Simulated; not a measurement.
## Property card for WCl$_{4}$

All numbers below come from DFT PBE, scalar-relativistic, plane waves, PAW.

Plane waves to 420 eV, a k mesh through Γ of 8×8×6 on the computed 5-atom cell and Gaussian smearing (0.01 eV); collinear spin from starting moments 1.5 0.0 0.0 0.0 0.0 μB.

The structure is relaxed at this level of theory with its symmetry kept, and needn't be the ground state of this composition.

```cif
data_structure
_symmetry_space_group_name_H-M 'P4/mmm'
_symmetry_Int_Tables_number 123
_cell_length_a 4.2457
_cell_length_b 4.2457
_cell_length_c 7.3094
_cell_angle_alpha 90.000
_cell_angle_beta 90.000
_cell_angle_gamma 90.000
_cell_volume 131.76
loop_
_atom_site_label
_atom_site_type_symbol
_atom_site_symmetry_multiplicity
_atom_site_Wyckoff_symbol
_atom_site_fract_x
_atom_site_fract_y
_atom_site_fract_z
_atom_site_occupancy
W1 W 1 a 0.00000 0.00000 0.00000 1
Cl1 Cl 4 i 0.50000 0.00000 0.19854 1
```

| Property | Result |
| --- | --- |
| Space group | P4/mmm (No. 123) |
| Volume per atom | 26.35 Å³ |
| Formation energy from the elements' standard states (uncorrected) | -0.426 eV/atom |
| Kohn–Sham band gap | 0.21 eV |
| Orbital (Löwdin) character of the top 1 eV of the valence band | Cl 3p 53 %, W 5d 45 % |
| Orbital (Löwdin) character of the lowest 1 eV of the conduction band | W 5d 81 %, Cl 3p 13 % |
| Bader charge by site (e) | W (1 in the cell) 1.90, Cl (4 in the cell) -0.48 |
| Total moment | 2.00 μB per cell |
| Moment by site (μB) | W1 1.38 |

Spin-orbit coupling is left out, which matters for the bands of heavy elements. The cell holds layers, chains or molecules and no dispersion correction was added, so their binding is poorly described.

Only this magnetic start was tried.

The cell was found from a structure generator's guess, not taken from experiment. Kohn–Sham gaps at this level usually fall short of measured ones. Löwdin shares on free-atom orbitals overweight diffuse shells in the empty bands.

Time and hardware: of two of the runs behind this (inputs of 5 atoms), the shorter needed 1.7 min of wall time and the longer 3.1 min, on one thread of Arm Neoverse V2. For example: PBE cell relaxation, 3.1 min. Launch command: `dft run input.yaml --threads 1 --pin off --max-ram 2048MiB --backend cpu --events-out ev --progress --plain --runs-dir out`. The hosts were shared, and the program was a development build.
